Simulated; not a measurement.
**Polymorphs of GdTi2F2**

The calculation used DFT PBE, scalar-relativistic, plane waves, PAW. Settings: cutoff 420 eV, Γ-centred meshes spaced at most about 0.3 Å⁻¹, and about 0.25 Å⁻¹ or finer for metals (2π included), Gaussian smearing. Spin is collinear.

Energies over the elements count from the elements' standard structures at the same level (F₂ as a molecule), with no fitted energy shifts.

Temperature and zero-point effects are left out. The comparison covers the computed candidates alone. The 4f shell of Gd is treated without a Hubbard U, which places its levels poorly. The magnetic state reached may not be the lowest.

Invented guesses were relaxed alike, and ends that match in structure, energy and magnetic state were merged. ΔE counts from the first row. Coordination counts F atoms around Gd and Ti (those within 1.25 times the shortest such distance or 1.15 times the sum of covalent radii, 1.27 where that leaves under three; a plus sign parts nearer from farther groups; the shortest distance is added where it exceeds 1.18 times the sum of covalent radii). The ends were matched against large subsets of the Crystallography Open Database and the Materials Project, so a missing match doesn't prove that a structure is unreported.

```
#             reached from  type and space group  atoms  Å³/atom             coordination  ΔE (meV/atom)  gap on mesh (eV)                                             moments  in databases
1  SrIn2P2 type (P6_3/mmc)    P6_3/mmc (No. 194)     10     18.4  Gd 6+6 from 4.3 Å, Ti 3              0              0.00                                     opposed, 7.1 μB      no match
2              random cell      P6/mmm (No. 191)      5     16.0               Gd 6, Ti 2             50              0.00  parallel, 6.8 μB, with smaller opposite ones on Ti      no match
3     EuMn2P2 type (P-3m1)       P-3m1 (No. 164)      5     15.4               Gd 6, Ti 3             85              0.00                                    parallel, 6.7 μB      no match
```

The lowest: Space group P6_3/mmc (No. 194), hexagonal, a = 3.070 Å, c = 22.559 Å. Around Gd lie 6 Gd at 3.07 Å and 6 Ti at 3.19 Å; around Ti lie 3 F at 2.15 Å, 6 Ti at 3.07 Å and 3 Gd at 3.19 Å; F is surrounded by 3 Ti at 2.15 Å. Its energy over the elements is −1.53 eV/atom. Whether it is stable depends on the other phases of the system, which aren't compared here. An observed structure of this formula, if there is one, may be missing.

```cif
data_structure
_symmetry_space_group_name_H-M 'P6_3/mmc'
_symmetry_Int_Tables_number 194
_cell_length_a 3.0697
_cell_length_b 3.0697
_cell_length_c 22.5593
_cell_angle_alpha 90.000
_cell_angle_beta 90.000
_cell_angle_gamma 120.000
_cell_volume 184.10
loop_
_atom_site_label
_atom_site_type_symbol
_atom_site_symmetry_multiplicity
_atom_site_Wyckoff_symbol
_atom_site_fract_x
_atom_site_fract_y
_atom_site_fract_z
_atom_site_occupancy
Gd1 Gd 2 a 0.00000 0.00000 0.50000 1
Ti1 Ti 4 f 0.33333 0.66667 0.11772 1
F1 F 4 f 0.33333 0.66667 0.67138 1
```

The second: Space group P6/mmm (No. 191), hexagonal, a = 4.769 Å, c = 4.064 Å. Around Gd lie 6 F at 2.75 Å and 12 Ti at 3.42 Å; Ti is surrounded by 2 F at 2.03 Å, 3 Ti at 2.75 Å, 6 F at 3.42 Å and 6 Gd at 3.42 Å; F is surrounded by 2 Ti at 2.03 Å, 3 F at 2.75 Å and 3 Gd at 2.75 Å. Counting F atoms around Gd and Ti, the first has Gd 6+6 from 4.3 Å, Ti 3 and the second has Gd 6, Ti 2. Cells relaxed within their symmetry can be saddle points.

```cif
data_structure
_symmetry_space_group_name_H-M 'P6/mmm'
_symmetry_Int_Tables_number 191
_cell_length_a 4.7690
_cell_length_b 4.7690
_cell_length_c 4.0643
_cell_angle_alpha 90.000
_cell_angle_beta 90.000
_cell_angle_gamma 120.000
_cell_volume 80.05
loop_
_atom_site_label
_atom_site_type_symbol
_atom_site_symmetry_multiplicity
_atom_site_Wyckoff_symbol
_atom_site_fract_x
_atom_site_fract_y
_atom_site_fract_z
_atom_site_occupancy
Gd1 Gd 1 b 0.00000 0.00000 0.50000 1
Ti1 Ti 2 c 0.33333 0.66667 0.00000 1
F1 F 2 d 0.33333 0.66667 0.50000 1
```

Some types were kept out of the candidates beforehand, so the set may lack a known form.
